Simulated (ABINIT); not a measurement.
The system is TbN.

```
Tb N
1.0
     0.00000    2.71294    2.71294
     2.71294    0.00000    2.71294
     2.71294    2.71294    0.00000
Tb N
1 1
Direct
  0.00000 0.00000 0.00000
  0.25000 0.25000 0.25000
```

The cell comes from a database or a generator and needn't be the stable form of this composition.

Base run:

* Program: ABINIT 10.8.3 (patched build)
* Functional: PBE
* Potentials or basis: JTH PAW PBE v2.0
* Cutoff: 707 eV
* k mesh: 6 × 6 × 6
* Occupations: gaussian, width 0.05 eV
* Spin: collinear spin, ferromagnetic start
* Starting moments: [6.0, 0.0] μB
* Hubbard terms: Tb f U = 4 eV

Its results: band gap on the k mesh 1.73 eV, indirect (least direct gap 2.03 eV); pressure -5.1 GPa; net moment 6.00 μB per cell; site moments Tb +6.02; N -0.04 μB.

The run is repeated on the same cell with these changes: functional from PBE to PBEsol. What comes out?

Band gap on the k mesh none (metal or under the smearing width); pressure -8.9 GPa; net moment 6.07 μB per cell; site moments Tb +6.03; N -0.02 μB.

PBEsol binds more tightly than PBE, so the same cell stands under less pressure.

Caveats: the magnetic or orbital state may not be the lowest; spin-orbit coupling is left out, which moves the levels of the heavy elements; the PAW data sets were made with another functional, which shifts forces and pressure a little (some runs).

A k mesh can miss the band edges.

Wall-clock times with 2 atoms in the input: PBE+U single point, 67 s; PBEsol+U single point, 1.8 min. They ran on one thread of AMD EPYC 9R45 (Zen 5). Launch command: `abinit run.abi > log 2>&1`. The times give a sense of scale, and aren't a controlled comparison. The hosts were shared with other jobs, which can slow a run.
